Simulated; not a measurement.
OsSe₂, a known structure type with other elements, at an estimated volume

```yaml
crystal:
  lattice:
    - [5.97432, 0.00000, 0.00000]
    - [0.00000, 5.97432, 0.00000]
    - [0.00000, 0.00000, 5.97432]
  atoms:
    - { symbol: Os, position: [0.00000, 0.00000, 0.00000] }
    - { symbol: Os, position: [0.50000, 0.00000, 0.50000] }
    - { symbol: Os, position: [0.50000, 0.50000, 0.00000] }
    - { symbol: Os, position: [0.00000, 0.50000, 0.50000] }
    - { symbol: Se, position: [0.38400, 0.38400, 0.38400] }
    - { symbol: Se, position: [0.11600, 0.61600, 0.88400] }
    - { symbol: Se, position: [0.88400, 0.11600, 0.61600] }
    - { symbol: Se, position: [0.61600, 0.88400, 0.11600] }
    - { symbol: Se, position: [0.61600, 0.61600, 0.61600] }
    - { symbol: Se, position: [0.88400, 0.38400, 0.11600] }
    - { symbol: Se, position: [0.11600, 0.88400, 0.38400] }
    - { symbol: Se, position: [0.38400, 0.11600, 0.88400] }
```

Method: r2SCAN, no spin polarisation; PAW, plane waves to 500 eV, 5×5×5 Γ-centred mesh, methfessel-paxton occupations (width 0.2034 eV), atoms fixed.

Question: Is there a gap?

Answer: Counting bands on this mesh leaves a gap of 0.53 eV, but it is narrow, so a finer mesh and a narrower smearing would have to settle it.

Question: What does the stress say?

Answer: The pressure is 0.2 GPa (compression positive), so with the atoms held at these fractions the cell is close to zero pressure; the forces are large, so a full relaxation may end otherwise.

Question: How is the charge shared?

Answer: Bader charges in e: Os +0.38, Se -0.19. In the mean Os gives up most and Se takes most.

Question: Describe some of the short contacts.

Answer: Se–Se at 2.40 Å: least valence density 0.65 e/Å³ and ELF 0.73 there. Os–Se at 2.49 Å: least valence density 0.56 e/Å³ and ELF 0.32 there. Both are smooth PAW fields, read partly inside the augmentation spheres.

Question: Which atom feels the largest force, and which way?

Answer: The largest is on Se5 (and as large on other atoms): 0.95 eV/Å, components (-0.55, -0.55, -0.55). It makes 180° with the line to a nearest neighbour, Se9 at 2.40 Å, pointing away from it.

Origin: a known structure type with other elements, at an estimated volume, so it need not be a known compound. 

Timing: the run behind this (12 atoms in its input) took 4.1 min on one thread (processor not recorded). The program was a development build.
